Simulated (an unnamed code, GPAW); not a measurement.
## C/Co(0001) in an electric field

How does C/Co(0001) screen a perpendicular field?

Calculated with GPAW 26.7.0 and the unnamed code; unnamed-code plane waves; slab in vacuum with a dipole correction, relaxation; PAW set soft_1, in the first sound run; inputs show where later runs differ.

## 1. Set-up

The cell holds 5 atoms: 4 Co and 1 C. Its edges and angles: a = 2.510 Å, b = 2.510 Å, c = 26.127 Å, α = 90.0°, β = 90.0°, γ = 60.0°. Vacuum lies along c.

As a file:

```cif
data_structure
_symmetry_space_group_name_H-M 'P 1'
_symmetry_Int_Tables_number 1
_cell_length_a 2.5100
_cell_length_b 2.5100
_cell_length_c 26.1268
_cell_angle_alpha 90.000
_cell_angle_beta 90.000
_cell_angle_gamma 60.000
_cell_volume 142.55
loop_
_atom_site_label
_atom_site_type_symbol
_atom_site_fract_x
_atom_site_fract_y
_atom_site_fract_z
_atom_site_occupancy
Co1 Co 0.66667 0.66667 0.34447 1
Co2 Co 0.00000 0.00000 0.42239 1
Co3 Co 0.66667 0.66667 0.50030 1
Co4 Co 0.00000 0.00000 0.57821 1
C5 C 0.00000 0.00000 0.65553 1
```

## 2. Relaxing the atoms

Forces are removed first; all later runs use this geometry. The lowest 2 atoms are held at bulk positions and keep their forces.

Contents of input.yaml:

```yaml
crystal:
  lattice:
    - [2.51, 0.0, 0.0]
    - [1.255, 2.1737237635, 0.0]
    - [0.0, 0.0, 26.12683]
  atoms:
    - { symbol: Co, position: [0.6666666667, 0.6666666667, 0.344473478], spin: 1.7 }
    - { symbol: Co, position: [0.0, 0.0, 0.4223861065], spin: 1.7 }
    - { symbol: Co, position: [0.6666666667, 0.6666666667, 0.5002987351], spin: 1.7 }
    - { symbol: Co, position: [0.0, 0.0, 0.5782113636], spin: 1.7 }
    - { symbol: C, position: [0.0, 0.0, 0.655526522] }
magnetization:
  spin_polarized: true
kpoints:
  mp_grid: { grid: [14, 14, 1] }
hamiltonian:
  xc: pbe
  pseudopotentials: { kind: paw, paw: { folder: soft_1 } }
scf:
  occupations: { method: fermi_dirac, width: 0.1 }
efield:
  axis: 3
  dipole_correction: true
  ramp_width: 0.05
relax:
  f_tol: 0.02
  max_steps: 60
  constraints: [{ sites: [0, 1] }]
output:
  write_potential: true
  write_density: true
  volumetric_format: npy
```

Started as:

```
$ dft run input.yaml --threads 4 --pin off --max-ram 8192MiB --backend cpu --events-out ev --progress --plain --runs-dir out
```

Numbers of over 12 decimals in the logs are rounded to 6 here.

The program printed:

```text
Engine: dft, x86_64-unknown-linux-gnu
Pseudopotentials: kind: paw
Pseudopotential: Co, paw, valence charge 17, recommended cutoff 420 eV (normal), soft_1/Co.paw
Pseudopotential: C, paw, valence charge 4, recommended cutoff 420 eV (normal), soft_1/C.paw
Functional definition: PBE
  parameter kappa = 0.804
  parameter beta = 0.066725
  exchange = pbe_x(kappa = kappa, mu = beta*pi^2/3)
  correlation = pbe_c(beta = beta)
Crystal: 5 atoms, lattice volume = 142.549 Å³
Basis set: ecut = 420 eV, 2781 PW (Γ), exchange–correlation on 36×36×360 points (8 copies of the dense FFT grid, shifted against one another)
Bands: 48, of which v1, the nominal top of the filled ones, is band 36 counted from 1 (35 counted from 0)
Symmetry: 6 space group operations
k-points: 24 of 196 (time reversal used)
Non-local potential: Co, projectors of the file, l = 0: 3, l = 1: 2, l = 2: 3, l = 3: 1
Non-local potential: C, projectors of the file, l = 0: 2, l = 1: 2, l = 2: 1
PAW form: soft (Blöchl's): semilocal exchange-correlation on the pseudo side does not see the compensation charge
PAW one-centre angular grid: Co, 590 points (default); XC on 64 Gauss nodes
PAW one-centre angular grid: C, 110 points (default); XC on 64 Gauss nodes
Initial density: superposition of atomic densities (neutral atoms: chi_scale 0, normalization atom)
Starting moments: Σ|m| = 6.8 μB on 4 of 5 sites
Initial wavefunctions: pseudopotential atomic-orbital guess
Functional: x = pbe(κ = 0.804, μ = 0.219515), c = pbe(β = 0.066725)
SCF iter   1: F=—  HF=-20748.066367 eV  |F-HF|=—  |Δ(HF+E_count)|=         —  Δρ=3.57e-2 (↑1.48e-2 ↓3.57e-2)  dr2=6.62e0  dr2_m=4.28e-1  M=6.553 μB ∫|m|=6.899 μB  β_m=1.00  ethr=3.10e-3  p=-0.000 e·Å  D=-1.24e-7 V/Å  ΔV_dip=0.00 eV  dr2_dipole=2.82e-1  V_vac-E_F(+/−)=7.37/7.37 eV  ⟨swp⟩=11.2  Hψ=11781  notcnv=0  defer=16
Mixer restart at iter 1: flushing history
efield: sawtooth ramp at fractional position 0.9750 (placed from the atoms, in the widest stretch of the axis that holds none; the zero of the levels goes with the place), width 0.0500; the density the first Hamiltonian is built on has a dipole p = -0.000 e·Å; the dipole correction subtracts the counter field D = -1.24e-7 V/Å, which shifts the + side's vacuum level by +0.00 eV against the − side's; the planar-averaged density in the ramp window peaks in size at 2.8e-6 e/Å³
preconditioner: auto → LDOS  [metal: Δε(μ)=0.016 eV  Ē_g=6.810 eV  σ=0.100 eV  W_gap=0.04  n_scr=20 (ndim 8)  ℏωp=19.7 eV  f_vac=0.567  D(μ)=5.38/eV (n_scr^D=20)]
spin=Collinear: LDOS preconditioning applied to the charge; magnetization (m = ρ↑ − ρ↓) channel mixes plain (no charge-response kernel on spin).
SCF iter   2: F=—  HF=-20747.518854 eV  |F-HF|=—  |Δ(HF+E_count)|=   5.48e-1  Δρ=1.71e-2 (↑1.71e-2 ↓8.89e-3)  dr2=1.08e0  dr2_m=5.35e-2  M=6.498 μB ∫|m|=7.171 μB  β_m=0.34  ethr=3.10e-3  p=-0.012 e·Å  D=-1.47e-2 V/Å  ΔV_dip=0.38 eV  dr2_dipole=1.12e-2  V_vac-E_F(+/−)=7.08/6.70 eV  ⟨swp⟩=2.8  Hψ=4098  notcnv=0  defer=60
density mixer auto → msr1: a metal under ldos (density of states about μ 2.94 of a free-electron gas's, 20 screened modes)
SCF iter   3: F=—  HF=-20748.824678 eV  |F-HF|=—  |Δ(HF+E_count)|=    1.31e0  Δρ=7.87e-3 (↑7.87e-3 ↓5.80e-3)  dr2=2.14e-1  dr2_m=1.26e-2  M=6.447 μB ∫|m|=7.210 μB  β_m=0.49  ethr=1.50e-3  p=-0.024 e·Å  D=-3.00e-2 V/Å  ΔV_dip=0.78 eV  dr2_dipole=1.00e-3  V_vac-E_F(+/−)=6.93/6.15 eV  ⟨swp⟩=2.7  Hψ=3590  notcnv=0  defer=69
SCF iter   4: F=—  HF=-20749.930266 eV  |F-HF|=—  |Δ(HF+E_count)|=         —  Δρ=9.44e-3 (↑7.67e-3 ↓9.44e-3)  dr2=1.44e-1  dr2_m=7.40e-2  M=6.343 μB ∫|m|=7.202 μB  β_m=0.49  ethr=2.97e-4  p=-0.040 e·Å  D=-5.08e-2 V/Å  ΔV_dip=1.33 eV  dr2_dipole=4.37e-2  V_vac-E_F(+/−)=6.81/5.48 eV  ⟨swp⟩=3.0  Hψ=4057  notcnv=0  defer=75
SCF iter   5: F=—  HF=-20750.076115 eV  |F-HF|=—  |Δ(HF+E_count)|=         —  Δρ=5.68e-3 (↑3.76e-3 ↓5.68e-3)  dr2=4.05e-2  dr2_m=1.98e-2  M=6.281 μB ∫|m|=7.143 μB  β_m=0.49  ethr=1.99e-4  p=-0.046 e·Å  D=-5.86e-2 V/Å  ΔV_dip=1.53 eV  dr2_dipole=3.41e-3  V_vac-E_F(+/−)=6.82/5.29 eV  ⟨swp⟩=2.3  Hψ=3160  notcnv=0  defer=80
SCF iter   6: F=—  HF=-20750.116927 eV  |F-HF|=—  |Δ(HF+E_count)|=   4.08e-2  Δρ=3.11e-3 (↑2.20e-3 ↓3.11e-3)  dr2=1.22e-2  dr2_m=7.13e-3  M=6.249 μB ∫|m|=7.110 μB  β_m=0.74  ethr=5.62e-5  p=-0.050 e·Å  D=-6.29e-2 V/Å  ΔV_dip=1.64 eV  dr2_dipole=9.98e-4  V_vac-E_F(+/−)=6.82/5.18 eV  ⟨swp⟩=2.2  Hψ=3551  notcnv=0  defer=80
SCF iter   7: F=—  HF=-20750.130603 eV  |F-HF|=—  |Δ(HF+E_count)|=   1.37e-2  Δρ=1.15e-3 (↑7.94e-4 ↓1.15e-3)  dr2=3.56e-3  dr2_m=9.32e-5  M=6.208 μB ∫|m|=7.077 μB  β_m=0.66  ethr=1.69e-5  p=-0.054 e·Å  D=-6.83e-2 V/Å  ΔV_dip=1.78 eV  dr2_dipole=1.01e-4  V_vac-E_F(+/−)=6.79/5.01 eV  ⟨swp⟩=2.4  Hψ=4123  notcnv=0  defer=80
SCF iter   8: F=—  HF=-20750.129832 eV  |F-HF|=—  |Δ(HF+E_count)|=   7.71e-4  Δρ=5.32e-4 (↑5.32e-4 ↓3.20e-4)  dr2=6.81e-4  dr2_m=5.68e-5  M=6.204 μB ∫|m|=7.076 μB  β_m=0.59  ethr=4.95e-6  p=-0.054 e·Å  D=-6.86e-2 V/Å  ΔV_dip=1.79 eV  dr2_dipole=7.68e-6  V_vac-E_F(+/−)=6.79/4.99 eV  ⟨swp⟩=2.4  Hψ=4460  notcnv=0  defer=80
SCF iter   9: F=—  HF=-20750.129805 eV  |F-HF|=—  |Δ(HF+E_count)|=   2.69e-5  Δρ=2.34e-4 (↑1.50e-4 ↓2.34e-4)  dr2=1.03e-4  dr2_m=9.98e-6  M=6.205 μB ∫|m|=7.078 μB  β_m=0.72  ethr=9.45e-7  p=-0.054 e·Å  D=-6.86e-2 V/Å  ΔV_dip=1.79 eV  dr2_dipole=1.10e-6  V_vac-E_F(+/−)=6.78/4.98 eV  ⟨swp⟩=2.8  Hψ=3740  notcnv=0  defer=80
SCF iter  10: F=—  HF=-20750.129878 eV  |F-HF|=—  |Δ(HF+E_count)|=   7.32e-5  Δρ=1.44e-4 (↑1.24e-4 ↓1.44e-4)  dr2=7.25e-5  dr2_m=2.94e-6  M=6.205 μB ∫|m|=7.080 μB  β_m=0.59  ethr=1.43e-7  p=-0.054 e·Å  D=-6.84e-2 V/Å  ΔV_dip=1.79 eV  dr2_dipole=2.93e-6  V_vac-E_F(+/−)=6.77/4.98 eV  ⟨swp⟩=2.4  Hψ=4024  notcnv=0  defer=80
SCF iter  11: F=—  HF=-20750.129865 eV  |F-HF|=—  |Δ(HF+E_count)|=   1.34e-5  Δρ=4.19e-5 (↑2.95e-5 ↓4.19e-5)  dr2=2.37e-6  dr2_m=1.27e-6  M=6.206 μB ∫|m|=7.081 μB  β_m=0.60  ethr=1.01e-7  p=-0.054 e·Å  D=-6.84e-2 V/Å  ΔV_dip=1.79 eV  dr2_dipole=3.05e-8  V_vac-E_F(+/−)=6.77/4.98 eV  ⟨swp⟩=2.0  Hψ=3251  notcnv=0  defer=80
SCF iter  12: F=-20750.129861 eV  HF=-20750.129865 eV  |F-HF|=4.14e-6  |Δ(HF+E_count)|=   5.35e-7  Δρ=2.59e-5 (↑7.76e-6 ↓2.59e-5)  dr2=4.11e-6  dr2_m=1.90e-7  M=6.206 μB ∫|m|=7.081 μB  ethr=3.30e-9  p=-0.054 e·Å  D=-6.84e-2 V/Å  ΔV_dip=1.79 eV  dr2_dipole=5.03e-7  V_vac-E_F(+/−)=6.77/4.98 eV  ⟨swp⟩=9.6  Hψ=19488  notcnv=0
SCF 1 converged in 12 iterations: F = -20750.129861 eV  dr2 = 4.11e-6
[...]
SCF iter  10: F=-20750.706941 eV  HF=-20750.706972 eV  |F-HF|=3.12e-5  |Δ(HF+E_count)|=   7.79e-7  Δρ=5.51e-5 (↑4.35e-5 ↓5.51e-5)  dr2=2.68e-5  dr2_m=1.66e-7  M=5.427 μB ∫|m|=6.132 μB  ethr=7.72e-9  p=-0.054 e·Å  D=-6.89e-2 V/Å  ΔV_dip=1.80 eV  dr2_dipole=5.59e-6  V_vac-E_F(+/−)=6.78/4.98 eV  ⟨swp⟩=10.3  Hψ=19424  notcnv=0
SCF 3 converged in 10 iterations: F = -20750.706941 eV  dr2 = 2.68e-5
relax step   3: F+E_penalty+E_count = -20750.70694110 eV  Δ(F+E_penalty+E_count) = -3.438e-1 eV  max|allowed force component| = 1.400e0 eV/Å  Δτ_max = 0.1982 Å  (10 SCF iters, dr2 threshold 1.00e-4 eV, accepted)
[...]
relax step   4: F+E_penalty+E_count = -20750.75198864 eV  Δ(F+E_penalty+E_count) = -4.505e-2 eV  max|allowed force component| = 3.246e-1 eV/Å  Δτ_max = 0.0633 Å  (8 SCF iters, dr2 threshold 1.00e-4 eV, accepted)
[...]
relax step   5: F+E_penalty+E_count = -20750.75478979 eV  Δ(F+E_penalty+E_count) = -2.801e-3 eV  max|allowed force component| = 4.137e-3 eV/Å  Δτ_max = 0.0190 Å  (7 SCF iters, dr2 threshold 6.58e-6 eV, accepted)
iter 1 solved again at ethr=3.23e-10 eV; its pass at ethr=3.10e-3 eV (dr2=2.32e-7 eV) is discarded
SCF iter   1: F=—  HF=-20750.754794 eV  |F-HF|=—  |Δ(HF+E_count)|=         —  Δρ=1.12e-5 (↑8.01e-6 ↓1.12e-5)  dr2=2.32e-7  dr2_m=8.90e-8  M=5.554 μB ∫|m|=6.265 μB  β_m=1.00  ethr=3.23e-10  p=-0.056 e·Å  D=-7.16e-2 V/Å  ΔV_dip=1.87 eV  dr2_dipole=2.11e-8  V_vac-E_F(+/−)=6.84/4.97 eV  ⟨swp⟩=1.1  Hψ=5768  notcnv=0  defer=108
efield: sawtooth ramp at fractional position 0.9750 (handed on by an earlier solve), width 0.0500; the density the first Hamiltonian is built on has a dipole p = -0.056 e·Å; the dipole correction subtracts the counter field D = -7.16e-2 V/Å, which shifts the + side's vacuum level by +1.87 eV against the − side's; the planar-averaged density in the ramp window peaks in size at 3.2e-6 e/Å³
preconditioner: auto → LDOS  [metal: Δε(μ)=0.009 eV  Ē_g=7.028 eV  σ=0.100 eV  W_gap=0.02  n_scr=14 (ndim 8)  ℏωp=19.7 eV  f_vac=0.585  D(μ)=5.19/eV (n_scr^D=20)]
spin=Collinear: LDOS preconditioning applied to the charge; magnetization (m = ρ↑ − ρ↓) channel mixes plain (no charge-response kernel on spin).
SCF iter   2: F=—  HF=-20750.754794 eV  |F-HF|=—  |Δ(HF+E_count)|=   3.57e-7  Δρ=4.23e-6 (↑3.97e-6 ↓4.23e-6)  dr2=1.93e-7  dr2_m=1.36e-8  M=5.554 μB ∫|m|=6.265 μB  β_m=0.40  ethr=3.22e-10  p=-0.056 e·Å  D=-7.16e-2 V/Å  ΔV_dip=1.87 eV  dr2_dipole=5.54e-8  V_vac-E_F(+/−)=6.84/4.97 eV  ⟨swp⟩=2.2  Hψ=3232  notcnv=0  defer=108
density mixer auto → msr1: a metal under ldos (density of states about μ 2.62 of a free-electron gas's, 20 screened modes)
SCF iter   3: F=—  HF=-20750.754794 eV  |F-HF|=—  |Δ(HF+E_count)|=   2.79e-7  Δρ=4.57e-6 (↑4.57e-6 ↓4.06e-6)  dr2=1.11e-7  dr2_m=2.07e-8  M=5.554 μB ∫|m|=6.265 μB  β_m=0.70  ethr=2.69e-10  p=-0.056 e·Å  D=-7.16e-2 V/Å  ΔV_dip=1.87 eV  dr2_dipole=3.38e-8  V_vac-E_F(+/−)=6.84/4.97 eV  ⟨swp⟩=1.4  Hψ=2373  notcnv=0  defer=108
SCF iter   4: F=—  HF=-20750.754795 eV  |F-HF|=—  |Δ(HF+E_count)|=   3.45e-7  Δρ=3.81e-6 (↑2.83e-6 ↓3.81e-6)  dr2=2.56e-8  dr2_m=8.98e-9  M=5.553 μB ∫|m|=6.265 μB  β_m=0.72  ethr=1.55e-10  p=-0.056 e·Å  D=-7.16e-2 V/Å  ΔV_dip=1.87 eV  dr2_dipole=4.91e-9  V_vac-E_F(+/−)=6.84/4.97 eV  ⟨swp⟩=2.1  Hψ=3412  notcnv=0  defer=108
SCF iter   5: F=-20750.754795 eV  HF=-20750.754795 eV  |F-HF|=3.63e-8  |Δ(HF+E_count)|=   5.84e-9  Δρ=2.54e-6 (↑2.01e-6 ↓2.54e-6)  dr2=5.01e-8  dr2_m=1.40e-9  M=5.553 μB ∫|m|=6.264 μB  ethr=3.56e-11  p=-0.056 e·Å  D=-7.16e-2 V/Å  ΔV_dip=1.87 eV  dr2_dipole=4.53e-9  V_vac-E_F(+/−)=6.84/4.97 eV  ⟨swp⟩=7.4  Hψ=16431  notcnv=0
SCF 6 converged in 5 iterations: F = -20750.754795 eV  dr2 = 5.01e-8
relax step   6: F+E_penalty+E_count = -20750.75479466 eV  Δ(F+E_penalty+E_count) = -4.869e-6 eV  max|allowed force component| = 3.572e-3 eV/Å  Δτ_max = 0.0000 Å  (5 SCF iters, accepted)
NSCF: frozen V_eff on 24 k-points
the band table was solved once a step of the walk had ended and its energy, with any forces and stress, was formed, with the checks that follow a solve (13595 applications of the Hamiltonian). They found nothing against the state; the energy, forces and stress were not computed again (output.eigenvalues in the input reference)
WARN: The output density's exchange-correlation potential varies sharply where the density is thin. Do not read a vacuum level from v_tot or v_xc, or from such a field of the output density. On a cell that repeats whose density bears no net charge and no dipole along the vacuum's axis use v_es (v_loc + v_h of the components); under efield.dipole_correction with no amplitude use v_es + v_field, which holds any externa [...]
SCF converged after 5 iterations
Magnetization: 5.5534 μB (38.7767 up, 33.2233 down)
Absolute magnetization: 6.2703 μB (∫|ρ↑−ρ↓|, with the PAW one-centre terms)
Spin contamination: 0.1535 ħ² per cell (⟨S²⟩ above its minimum at these occupations)
Per-site moments (μB) at R_I (Å): [(1.806344, 1.030734), (1.734821, 1.014555), (1.681293, 1.014555), (0.580667, 0.676518), (-0.044493, 0.676518)]
Free energy (F): -20750.754795 eV
Harris-Foulkes:  -20750.754795 eV  (|F-HF|=3.63e-8)
Internal energy: -20750.584827 eV  (E = F + TS)
E sigma→0 (E₀):  -20750.669811 eV
Entropy (-TS):   -0.169968 eV (-33.994 meV/atom)
Fermi energy:    2.407522 eV
Dipole field:    D = -0.071459 V/Å  (p = -0.056294 e·Å, saw-weighted, corrected)
Work function:   Φ+ = 6.8426 eV   Φ− = 4.9756 eV
Levels:          The Fermi level and band energies are counted from a zero that moves with the ramp; work functions are not
--- Per-component energies (eV) ---
  E_band       = -2096.448871
  E_kinetic    = 1240.761320
  E_local      = -179156.349755  (includes V_loc(G=0)·N_el)
  E_nonlocal   = 1766.785069
  E_hartree    = 88404.685396
  E_xc         = -411.035490
  E_vxc        = -526.076721  (∫ρ·V_xc dr)
  E_paw        = -6386.868096  (= ΣΔE_a)
  E_vpaw       = -2227.115055  (= ΣTr[D̂ρ^β])
  E_aug_tail   = -0.000050  (compensation charges beyond the density's cutoff)
  E_efield     = 0.002011  (sawtooth field / dipole correction)
  E_vefield    = -3.847589  (∫n·V_field dr)
  E_ewald      = 73791.434767
  E_smearing   = -0.169968  (= −TS)
  E_closure    = 0.000000  (closes the sum)
  Σ components = -20750.754795   (vs F -20750.754795, Δ=0.00e0)
--- Forces (eV/Å), atoms counted from 1 ---
  atom   1  Co     0.00000000     0.00000000     0.35887927
  atom   2  Co    -0.00000000     0.00000000    -0.36231506
  atom   3  Co     0.00000000    -0.00000000    -0.00033079
  atom   4  Co     0.00000000     0.00000000     0.00022883
  atom   5  C     -0.00000000    -0.00000000     0.00357176
  max |Σ_I F_I| component: 3.40e-5 eV/Å
--- Band table (eV; the first three rows and the last of 48) ---
  k-point 0 ↑: bands = [... 32 lower, 0.6662, 0.6662, 0.9533, 1.0248, 1.0248, 1.2761, 1.2761, 1.4752, ... 8 higher]
  k-point 1 ↑: bands = [... 32 lower, 0.5620, 0.6604, 0.6941, 0.9316, 1.0030, 1.1936, 1.2719, 1.4895, ... 8 higher]
  k-point 2 ↑: bands = [... 32 lower, 0.4536, 0.5024, 0.7509, 0.7663, 0.9599, 1.2625, 1.2761, 1.5230, ... 8 higher]
  k-point 23 ↓: bands = [... 32 lower, 2.2358, 2.8073, 3.0025, 3.1810, 3.3464, 3.4169, 3.6046, 5.7295, ... 8 higher]
--- Relaxed structure (6 steps of the walk, 6 accepted, 0 SCFs on fresh bases) ---
  F+E_penalty+E_count = -20750.75479466 eV   max|allowed force component| = 3.572e-3 eV/Å
  atoms:
    - { symbol: Co, position: [0.666667, 0.666667, 0.344473478] }
    - { symbol: Co, position: [0, 0, 0.422386] }
    - { symbol: Co, position: [0.666667, 0.666667, 0.498448] }
    - { symbol: Co, position: [2.112343066043986e-18, 0, 0.579794] }
    - { symbol: C, position: [-1.729378697790536e-17, 0, 0.642567] }
```

It took 49 s on 4 threads of Intel Xeon Platinum 8488C (Sapphire Rapids), shared host; peak memory 0.62 GiB.

Step by step:

```csv
step,energy less that of the first step (eV),largest force component (eV/Å)
1,0.0000,2.0920
2,-0.2333,2.0714
3,-0.5771,1.4002
4,-0.6221,0.3246
5,-0.6249,0.0041
6,-0.6249,0.0036
```

Forces are held to the 6 operations that the run works with; a distortion that breaks them can't arise in this run.

The atoms that moved most (Å):

```
atom     dx     dy      dz  length
  C5  0.000  0.000  -0.339   0.339
 Co3  0.000  0.000  -0.048   0.048
 Co4  0.000  0.000   0.041   0.041
```

Final coordinates:

```cif
data_structure
_symmetry_space_group_name_H-M 'P 1'
_symmetry_Int_Tables_number 1
_cell_length_a 2.5100
_cell_length_b 2.5100
_cell_length_c 26.1268
_cell_angle_alpha 90.000
_cell_angle_beta 90.000
_cell_angle_gamma 60.000
_cell_volume 142.55
loop_
_atom_site_label
_atom_site_type_symbol
_atom_site_fract_x
_atom_site_fract_y
_atom_site_fract_z
_atom_site_occupancy
Co1 Co 0.66667 0.66667 0.34447 1
Co2 Co 0.00000 0.00000 0.42239 1
Co3 Co 0.66667 0.66667 0.49845 1
Co4 Co 0.00000 0.00000 0.57979 1
C5 C 0.00000 0.00000 0.64257 1
```

Numbers from this step:

```yaml
free_energy: -20750.7548 eV
smearing_term_ts: 0.1700 eV
magnetization: 5.553 μB
absolute_magnetization: 6.270 μB
site_moments: 1.806, 1.735, 1.681, 0.5807, -0.04449 μB
symmetry_operations: 6
upper_work_function: 6.843 eV
lower_work_function: 4.976 eV
dipole_along_the_normal: -0.05629 e·Å
dipole_field: -0.07146 V/Å
vacuum_level_above: 9.250 eV
vacuum_level_below: 7.383 eV
```

The electrostatic potential energy of an electron (with the applied field's), less the Fermi level, planar mean oscillates, so the rows of the table below give means over windows of 2.03 Å about each position, cut where the curve ends. Its maxima inside the range that stand out by 2 % of the span (Å: eV): 10.0: -0.677, 12.0: -1.11, 14.1: -0.158, 16.1: -1.42, 21.3: 6.84. Its minima: 9.0: -18.0, 11.0: -18.1, 13.1: -18.0, 15.1: -18.0, 16.8: -11.2.

The electrostatic potential energy of an electron (with the applied field's), less the Fermi level, planar mean by z; means over each step:

z (Å), electrostatic potential energy of an electron (with the applied field's), less the Fermi level, planar mean (eV) and a bar from the least value:
```
     1.01        5.1 ###########################
     3.04        5.0 ###########################
     5.08        5.0 ###########################
     7.11        3.9 #########################
     9.14      -10.0 
    11.17      -10.2 
    13.20      -10.0 
    15.23      -10.1 
    17.26       -2.0 ###############
    19.29        6.8 ##############################
    21.32        6.8 ##############################
    23.35        6.8 ##############################
    25.38        6.7 ##############################
```

The valence density, planar mean (density) oscillates, so the rows of the table below give means over windows of 2.03 Å about each position, cut where the curve ends. Its maxima inside the range that stand out by 2 % of the span (Å: e/Å³): 9.0: 4.12, 11.0: 4.12, 13.1: 4.07, 15.1: 4.03, 16.5: 0.536. Its minima: 10.0: 0.300, 12.0: 0.321, 14.1: 0.259, 16.1: 0.449.

Valence density, planar mean against z; means over each step:

```
z (Å)  density (e/Å³)  rho spin (e/Å³)
 5.08          2.1e-4          -4.0e-5
 7.11          0.0364           7.0e-4
 9.14            1.52            0.156
11.17            1.54            0.150
13.20            1.53            0.146
15.23            1.55           0.0552
17.26           0.321         -0.00540
19.29         0.00306          -1.3e-4
21.32               0                0
```

Site moment by atom:

| atom | site moment (μB) |
| --- | --- |
| Co1 | 1.81 |
| Co2 | 1.73 |
| Co3 | 1.68 |
| Co4 | 0.58 |
| C5 | -0.04 |

The relaxation lowered the energy of the cell by 0.625 eV.

(Part 1 of 3 ends here.)

[Logs are printed without paths, hosts, clocks, repeated set-up lines and the standing remarks that a program may print on its own settings, such as how far it seeks lower states.]

[Hosts, paths, dates, database ids (printed as entryN), source tags and the programs' standing remarks are cut or masked in the printed files.]
